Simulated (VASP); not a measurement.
Write the native input for VASP 6.6.1 that does the following.

```
Task                   : single point
Functional             : r2SCAN
Potentials or basis    : VASP PAW PBE potentials, release 64 (O, Ti_sv, La)
Cutoff                 : 520 eV
k mesh                 : 9 × 9 × 9
Occupations            : fermi-dirac, width 0.1 eV
Spin                   : no spin polarisation
Dipole correction      : no
Further INCAR settings : ALGO = Normal; EDIFF = 1e-06; NBANDS = 28
```

Crystal: LaTiO3.

```
CELL_PARAMETERS angstrom
3.92709 0.00000 0.00000
0.00000 3.92709 0.00000
0.00000 0.00000 3.92709
ATOMIC_POSITIONS crystal
O 0.50000 0.50000 0.00000
O 0.00000 0.50000 0.50000
O 0.50000 0.00000 0.50000
Ti 0.50000 0.50000 0.50000
La 0.00000 0.00000 0.00000
```

The cell was built by a generator and needn't be a form met in nature.

The input as run:

POSCAR

```
LaTiO3
1.0
    3.9270920000      0.0000000000      0.0000000000
    0.0000000000      3.9270920000      0.0000000000
    0.0000000000      0.0000000000      3.9270920000
O Ti La
3 1 1
Direct
    0.5000000000      0.5000000000      0.0000000000
    0.0000000000      0.5000000000      0.5000000000
    0.5000000000      0.0000000000      0.5000000000
    0.5000000000      0.5000000000      0.5000000000
    0.0000000000      0.0000000000      0.0000000000
```

INCAR.step1

```
ALGO = Normal ; EDIFF = 1E-4
ENCUT = 520 ; GGA = PE
ISMEAR = -1 ; LASPH = True
LCHARG = False ; LREAL = False
LWAVE = True ; NBANDS = 28
NELM = 100 ; PREC = Accurate
SIGMA = 0.1
```

INCAR.step2

```
ALGO = Normal ; EDIFF = 1E-6
ENCUT = 520 ; ISIF = 2
ISMEAR = -1 ; ISTART = 1
LASPH = True ; LCHARG = True
LELF = True ; LMIXTAU = True
LREAL = False ; LVHAR = True
LWAVE = False ; METAGGA = R2SCAN
NBANDS = 28 ; NELM = 100
PREC = Accurate ; SIGMA = 0.1
```

KPOINTS

```
k-points
0
Gamma
  9 9 9
```

Potentials or basis: VASP PAW PBE potentials, release 64 (O, Ti_sv, La).

Launch:

```bash
$ cat potpaw_PBE.64/O/POTCAR potpaw_PBE.64/Ti_sv/POTCAR potpaw_PBE.64/La/POTCAR > POTCAR
$ cp INCAR.step1 INCAR
$ mpirun -np 1 vasp_std > vasp.out
$ cp INCAR.step2 INCAR
$ mpirun -np 1 vasp_std > vasp.out
```

It gave:

```json
{"Pressure": "1.5 GPa", "Band gap on the k mesh": "none (metal or under the smearing width)"}
```

Caveat: the PAW data sets were made with another functional, which shifts forces and pressure a little; an odd number of electrons without spin polarisation forces a metal; a magnetic or distorted state may lie lower; semilocal functionals often make such compounds metallic where correlation or magnetic order opens a gap, which also shifts bond lengths.

It took 2.2 min on 1 thread of Intel(R) Xeon(R) 6975P-C (Granite Rapids) (shared host), peak memory 0.22 GiB.
